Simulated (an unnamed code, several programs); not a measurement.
InGaP2 as one 4-atom ordering (P-4m2) on the zincblende lattice, relaxed with r2SCAN in the unnamed code (plane waves, PAW): space group P-4m2 (No. 115), tetragonal; conventional cell a = 4.004 Å, c = 5.713 Å, 22.90 Å³ an atom. Around Ga lie 4 P at 2.39 Å; around P lie 2 Ga at 2.39 Å and 2 In at 2.53 Å; around In lie 4 P at 2.53 Å. The cell was then scaled with its shape and fractional coordinates held, which makes it stiffer than a relaxed compression. Values at 0 K without nuclear motion; spin polarisation is off, and the phase may be a hypothetical one.

```tsv
V (Å³/atom)	E (meV/atom)
21.526	22.13
22.213	5.21
22.900	0.00
24.274	17.86
```

Q: Pass a cubic E = c₀ + c₁u + c₂u² + c₃u³, with u = V − 22.728 Å³, through these points.

A: c₀ = 0.30, c₁ = -3.614, c₂ = 11.045, c₃ = -0.8803 (meV and Å³).

Q: Where is the minimum, and what bulk modulus follows?

A: dE/du = 0 at u = +0.167, so V₀ = 22.89 Å³. B = V₀ d²E/dV² = 22.89 × (2c₂ + 6c₃u) = 22.89 × 21.209 = 486 meV/Å³, and 1 meV/Å³ is 0.16022 GPa: 78 GPa. A third-order Birch-Murnaghan fit to all five points gives 22.90 Å³ and 77 GPa.

Q: Predict the energy and the pressure at the withheld volume, 23.587 Å³.

A: With u = +0.859: E ≈ 4.79 meV and P = −dE/dV ≈ -2.15 GPa. The run gives 4.72 meV and, from its stress, -2.14 GPa.

Run times: 5 of the runs behind this (r2SCAN single point; inputs of 4 atoms) took 8.6 to 9.3 s of wall time each (median 8.7 s), on 2 threads of Arm Neoverse V1. Launch command: `dft run input.yaml --threads 2 --pin off --max-ram 2764MiB --backend cpu --events-out ev --progress --plain --runs-dir out`. The hosts were shared, so the times are rough. The unnamed code was a development build.
